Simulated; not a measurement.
A run of the program is set up as follows.

Contents of input.yaml:

```yaml
crystal:
  lattice:
    - [3.28802443, 0.0, 0.0]
    - [-1.64401221, 2.84751268, 0.0]
    - [0.0, 0.0, 5.38502486]
  atoms:
    - { symbol: Cu, position: [0.6666666667, 0.3333333333, 0.0] }
    - { symbol: Cu, position: [0.3333333333, 0.6666666667, 0.5] }
    - { symbol: O, position: [0.6666666667, 0.3333333333, 0.6252] }
    - { symbol: O, position: [0.3333333333, 0.6666666667, 0.1252] }
hamiltonian:
  xc: pbe
  pseudopotentials: { kind: paw }
  hubbard: { sites: [{ species: Cu, l: d, u_eff: 4.0 }] }
kpoints:
  mp_grid: { grid: [9, 9, 5] }
  band_path:
    path:
      - [[0.0, 0.0, 0.0], [0.5, 0.0, 0.0], [0.3333333333, 0.3333333333, 0.0], [0.0, 0.0, 0.0], [0.0, 0.0, 0.5], [0.5, 0.0, 0.5], [0.3333333333, 0.3333333333, 0.5], [0.0, 0.0, 0.5]]
      - [[0.5, 0.0, 0.5], [0.5, 0.0, 0.0]]
      - [[0.3333333333, 0.3333333333, 0.0], [0.3333333333, 0.3333333333, 0.5]]
    npoints: 14
scf:
  occupations: { method: fermi_dirac, width: 0.05 }
  n_extra_bands: 10
output:
  forces: true
  stress: true
  eigenvalues: true
  fatbands: true
  write_density: true
  write_potential: true
  elf: true
  volumetric_format: npy
```

Potentials or basis: built-in PAW.

Run with:

```bash
$ dft run input.yaml --threads 2 --pin off --max-ram 5632MiB --backend cpu --events-out ev --progress --plain --runs-dir out
```

Predict the largest force.

0.069 eV/Å.

Predict the pressure.

-7.1 GPa.

What does it give for the band gap on the k mesh?

None (metal or under the smearing width).

Forces in eV/Å, atoms in the order of the input:
```
Cu   0.000  0.000 -0.069
Cu   0.000  0.000 -0.069
O    0.000  0.000  0.069
O    0.000  0.000  0.069
```

Caveat: the pressure holds a Pulay correction of +0.6 GPa for the finite cutoff; the run has no spin polarisation; U without spin polarisation on a metal has little footing.

Timing: the PBE+U band structure behind this (4 atoms in its input) took 14 s on 2 threads of Arm Neoverse V1, with a peak memory of 0.45 GiB. The host was shared, so the time is rough. The program was a development build.
